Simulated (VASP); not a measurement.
Crystal: ZnCdS2.

```
CELL_PARAMETERS angstrom
3.97000 0.00000 0.00000
0.00000 3.97000 0.00000
0.00000 0.00000 5.62000
ATOMIC_POSITIONS crystal
Zn 0.00000 0.00000 0.00000
Cd 0.50000 0.50000 0.50000
S 0.50000 0.00000 0.77000
S 0.00000 0.50000 0.23000
```

The cell was built by a generator and needn't be a form met in nature.

- Program: VASP 6.6.1
- Task: relaxation of cell and atoms
- Functional: PBE
- Potentials or basis: VASP PAW PBE potentials, release 64 (Zn, Cd, S)
- Cutoff: 520 eV
- k mesh: 4 × 4 × 3
- Occupations: gaussian, width 0.15 eV
- Spin: no spin polarisation

At the start: pressure 2.8 GPa; volume 22.14 Å³/atom.

**Question.** Where does the relaxation end?

**Answer.** Over 6 steps the energy falls by 10.5 meV/atom and the volume is 23.12 Å³/atom (+4.4 %); space group P-4m2 (No. 115, to 0.05 Å).

Step by step:
```tsv
step	energy change (eV)	largest force (eV/Å)	pressure (GPa)	volume (Å³)
1	0.0000	0.3868	2.81	88.58
2	-0.0368	0.1143	-0.81	93.65
3	-0.0393	0.1699	-0.04	92.60
4	-0.0392	0.1559	-0.52	92.80
5	-0.0393	0.1691	-0.29	92.68
6	-0.0419	0.0674	0.13	92.48
```

Final structure:
```
Zn Cd S
1.0
     4.02254    0.00000    0.00000
     0.00000    4.02254    0.00000
     0.00000    0.00000    5.71531
Zn Cd S
1 1 2
Direct
  0.00000 0.00000 0.00000
  0.50000 0.50000 0.50000
  0.50000 0.00000 0.77430
  0.00000 0.50000 0.22570
```

Time and hardware: the PBE cell relaxation behind this (4 atoms in its input) needed 10 s of wall time on 4 MPI ranks of AMD EPYC 9R14 (Zen 4). Launch command: `mpirun -np 4 vasp_std > vasp.out`. The host was shared with other jobs, which can slow a run.
